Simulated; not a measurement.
The calculation used DFT PBE, scalar-relativistic, plane waves, PAW. All cells share a 420 eV cutoff and Γ-centred k meshes spaced at most about 0.3 Å⁻¹ (about 0.25 or finer for metals, 2π included). No spin polarisation.

Each guess is relaxed in cell and atoms at zero pressure, on a coarse mesh first where it starts far from rest and then on a converged one. The steps can't lower the symmetry of the start, but it can rise. Energies are static (0 K, no zero-point motion).

Two unrelaxed guesses for MgZn₂TeSe₂:

A.

```xyz
6
Lattice="-2.2461 2.2461 5.9476 2.2461 -2.2461 5.9476 2.2461 2.2461 -5.9476" Properties=species:S:1:pos:R:3 pbc="T T T"
Mg    0.0000    0.0000    5.9476
Zn    0.0000    0.0000    1.7572
Zn    0.0000    0.0000   10.1381
Te    0.0000    0.0000    0.0000
Se    0.0000    2.2461    2.9738
Se    2.2461    0.0000    2.9738
```

B.

```xyz
6
Lattice="4.5429 0.0000 0.0000 0.0000 4.5429 0.0000 0.0000 0.0000 5.9774" Properties=species:S:1:pos:R:3 pbc="T T T"
Mg    0.0000    0.0000    2.9887
Zn    2.2714    2.2714    1.6184
Zn    2.2714    2.2714    4.3590
Te    0.0000    0.0000    0.0000
Se    0.0000    2.2714    0.0000
Se    2.2714    0.0000    0.0000
```

Problem. Where do they end, and which end is lower?

Solution. A ends lower, by 0.38 eV/atom. A: I4/mmm at 20.0 Å³/atom → I4/mmm at 27.2 Å³/atom; B: P4/mmm at 20.6 Å³/atom → P4/mmm at 27.9 Å³/atom. Counting Se or Te atoms around Mg and Zn (for each partner element, those within 1.25 times its shortest distance or 1.15 times the sum of covalent radii, where it is the nearest in units of that sum or under 1.3; the shortest distance is added where it exceeds 1.18 times the sum of covalent radii), the end of A has Mg 4 from 3.3 Å, Zn 5 and the end of B has Mg 2, Zn 4 from 3.1 Å. End of A. Conventional cell: a = 4.718 Å, c = 14.646 Å. Mg has 4 Te at 3.34 Å; Zn has 4 Se at 2.54 Å and 1 Te at 2.72 Å; Te has 2 Zn at 2.72 Å and 4 Mg at 3.34 Å; Se is surrounded by 4 Zn at 2.54 Å. End of B. Conventional cell: a = 5.593 Å, c = 5.360 Å. Mg is surrounded by 2 Te at 2.68 Å; Zn is surrounded by 1 Zn at 2.58 Å, 1 Zn at 2.78 Å and 4 Se at 3.12 Å; Te is surrounded by 2 Mg at 2.68 Å and 4 Se at 2.80 Å; Se is surrounded by 2 Te at 2.80 Å and 4 Zn at 3.12 Å.

Ends held by symmetry can be saddle points. Neither end is the lowest form computed: that has space group I-4m2 (No. 119) and lies 0.53 eV/atom below the better end. These runs have no spin–orbit coupling, which can matter for Te. Some structure types and database cells were kept out of the candidates from the start, so a known form may be missing.
